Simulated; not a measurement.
Theory: DFT PBE, scalar-relativistic, plane waves, PAW. All cells share a 420 eV cutoff and Γ-centred k meshes spaced about 0.3 Å⁻¹ or finer (0.25 for metals, 2π included). No spin polarisation.

This relaxed Sc3BP4 cell comes from a structure search over trial cells.

```cif
data_structure
_symmetry_space_group_name_H-M 'R3m:H'
_symmetry_Int_Tables_number 160
_cell_length_a 7.5534
_cell_length_b 7.5534
_cell_length_c 9.0831
_cell_angle_alpha 90.000
_cell_angle_beta 90.000
_cell_angle_gamma 120.000
_cell_volume 448.80
loop_
_atom_site_label
_atom_site_type_symbol
_atom_site_symmetry_multiplicity
_atom_site_Wyckoff_symbol
_atom_site_fract_x
_atom_site_fract_y
_atom_site_fract_z
_atom_site_occupancy
Sc1 Sc 9 b 0.16889 0.33778 0.59048 1
B1 B 3 a 0.00000 0.00000 0.13506 1
P1 P 3 a 0.00000 0.00000 0.74904 1
P2 P 9 b 0.81212 0.62424 0.44800 1
```

Q: Is it a true minimum?

A: As far as tested, yes. The phonons at Γ show no imaginary mode. (Phonon run: 6×6×6 k mesh, Gaussian smearing of 0.01 eV.) After random moves of the atoms it relaxes back. Other q points weren't tested. The optical modes at Γ run from 102 to 717 cm⁻¹. Sc is surrounded by 6 P at 2.64–2.68 Å and 1 B at 2.88 Å; around B lie 3 P at 1.91 Å and 3 Sc at 2.88 Å; P on a site of symmetry 3m has 6 Sc at 2.64–2.67 Å; P on a site of symmetry m is surrounded by 1 B at 1.91 Å and 4 Sc at 2.68 Å.

Phonons of metals hang on the k mesh and the smearing.

Wall-clock times, where recorded: PBE cell relaxation (8 atoms), 71 s on one thread; PBE phonon run, 1.8 min on 3 threads. They ran on AMD EPYC 7B13 (Zen 3). Launch command of the longer: `dft run input.yaml --threads 3 --pin off --max-ram 7680MiB --backend cpu --events-out ev --progress --plain --runs-dir out`. Each time covers all that its run computed. The hosts were shared, so the times are rough. The program was a development build.
